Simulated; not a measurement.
## ScNbN2: from a trial structure to a relaxed crystal

Method: DFT PBE, scalar-relativistic, plane waves, PAW. Cutoff 420 eV, Γ-centred k mesh, Gaussian smearing, no spin polarisation in the final step.

The start puts ScNbN2 on the sites of a reported NiCN2 cell (P6_3/mmc, No. 194), with Sc in place of Ni, Nb in place of C, at a guessed volume.

```
CELL_PARAMETERS angstrom
3.59647 0.00000 0.00000
-1.79823 3.11463 0.00000
0.00000 0.00000 10.57509
ATOMIC_POSITIONS crystal
Sc 0.00000 0.00000 0.50000
Sc 0.00000 0.00000 0.00000
Nb 0.66667 0.33333 0.25000
Nb 0.33333 0.66667 0.75000
N 0.66667 0.33333 0.38300
N 0.33333 0.66667 0.88300
N 0.66667 0.33333 0.11700
N 0.33333 0.66667 0.61700
```

Cell and atoms relax at zero pressure; the relaxation can't lower the symmetry of the start. After a coarse first stage the cell is made exact in the group found at 0.06 Å.

The zero of energy is the elements' standard structures at the same level (N₂ as a molecule); no fitted shifts are applied.

**Question.** Describe the relaxed structure.

**Answer.** It keeps P6_3/mmc (No. 194). Conventional cell: a = 3.285 Å, c = 12.144 Å. Around Sc lie 6 N at 2.20 Å; Nb has 2 N at 1.93 Å; N has 1 Nb at 1.93 Å and 3 Sc at 2.20 Å.

```xyz
8
Lattice="3.2850 0.0000 0.0000 -1.6425 2.8449 0.0000 0.0000 0.0000 12.1438" Properties=species:S:1:pos:R:3 pbc="T T T"
Sc    0.0000    0.0000    6.0719
Sc    0.0000    0.0000    0.0000
Nb    1.6425    0.9483    3.0359
Nb    0.0000    1.8966    9.1078
N     1.6425    0.9483    4.9649
N     0.0000    1.8966   11.0368
N     1.6425    0.9483    1.1070
N     0.0000    1.8966    7.1789
```

**Question.** What are its volume, energy, density and gap?

**Answer.** The volume per atom is 14.19 Å³ and the density is 4.85 g/cm³. The energy over the elements is -0.75 eV/atom and the gap on the 12×12×4 mesh is 0 eV (a metal).

The final run used a 12×12×4 mesh on its 8-atom cell and 0.10 eV smearing. For metals, differences of a few meV/atom aren't resolved. Symmetry constrained the relaxation, so the result can be a saddle point. The steps took of the order of 90 core-seconds in all.

Cost: 3 runs of about 1.5 core-minutes in all, on Arm Neoverse V2 (shared hosts).